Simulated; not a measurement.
# KF from its elements: all-electron against pseudopotential results

```
CELL_PARAMETERS angstrom
3.17887 0.00000 0.00000
0.00000 3.17887 0.00000
0.00000 0.00000 3.17887
ATOMIC_POSITIONS crystal
K 0.00000 0.00000 0.00000
F 0.50000 0.50000 0.50000
```

The cell comes from a relaxation on PAW files under the same functional, begun from a database entry that needn't be the ground state.

All numbers are r²SCAN results (scalar-relativistic) from the program, with a Γ-centred 9×9×9 k mesh, Fermi–Dirac smearing of 0.02 eV, no spin polarisation. Methods: LAPW: all electrons, basis error target 0.5 meV/atom; PAW: frozen-core files, cutoff 500 eV; crystal datasets: all electrons, by PAW datasets that the program makes for each cell.

The elements are taken as F F2 gas, K bcc, each relaxed on PAW files under the same functional and computed by the same method as the compound; zero-point and thermal terms are left out.

The PAW files were made under PBE.

(1) What is the formation energy by LAPW, and how far do the other methods lie from it?

(2) Give the LAPW value for one formula unit in kJ/mol.

Results:

(1) -2.875 eV/atom; PAW +3.4 meV/atom; crystal datasets -0.4 meV/atom. The compound is bound against these elements; other compounds of the system weren't compared.

(2) -2.875 eV/atom × 2 atoms × 96.485 kJ/(mol·eV) = -554.8 kJ/mol, at zero temperature and without zero-point motion.

Run times: 3 timed runs behind this (inputs of 2 atoms) took 2.3 to 8.9 s of wall time each, on one thread of Arm Neoverse V2. Launch command: `dft run input.yaml --threads 1 --pin off --max-ram 2048MiB --backend cpu --events-out ev --progress --plain --runs-dir out`. The hosts were shared, so the times are rough. The program was a development build.
